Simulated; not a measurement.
This RbHg structure is the end of a relaxation. The cell was found from a structure generator's guess, not taken from experiment.

The calculation used DFT PBE, scalar-relativistic, plane waves, PAW. Cutoff 420 eV, Γ-centred mesh, Gaussian smearing, no spin polarisation.

```
CELL_PARAMETERS angstrom
4.63094 0.00000 0.00000
-2.31547 4.01051 0.00000
0.00000 0.00000 7.64457
ATOMIC_POSITIONS crystal
Rb 0.00000 0.00000 0.50000
Hg 0.00000 0.00000 0.00000
```

The zero of energy is the elements' standard structures at the same level; no fitted shifts are applied. The references include crystalline Hg.

**Question.** Find its symmetry and describe it.

**Answer.** P6/mmm (No. 191). Conventional cell: a = 4.631 Å, c = 7.645 Å. Rb has 2 Hg at 3.82 Å and 6 Rb at 4.63 Å; Hg is surrounded by 2 Rb at 3.82 Å and 6 Hg at 4.63 Å.

**Question.** What is its formation energy per atom?

**Answer.** +0.07 eV/atom. The separate elements lie lower, so it is unstable against them.

**Question.** Is it a metal?

**Answer.** Yes, bands cross the Fermi level on the 12×12×8 mesh.

The last run used a 12×12×8 mesh (in the run's order of axes) for its 2-atom cell and Gaussian smearing of 0.10 eV. Spin–orbit coupling, which can matter for Hg, is left out. Symmetry constrained the relaxation, so the result can be a saddle point. Another cell of RbHg relaxed alike, in Fd-3m, lies 205 meV/atom lower, so this cell isn't the stable form at this level.

Wall times, where recorded: PBE single point (2 atoms), 2.9 s; PBE cell relaxation (4 runs, 2 to 4 atoms), 43 s to 3.5 min each. They ran on one thread of Arm Neoverse N1. Launch command: `dft run input.yaml --threads 1 --pin off --max-ram 2560MiB --backend cpu --events-out ev --progress --plain --runs-dir out`. Each time covers all that its run computed. The hosts were shared with other jobs. The program was a development build.
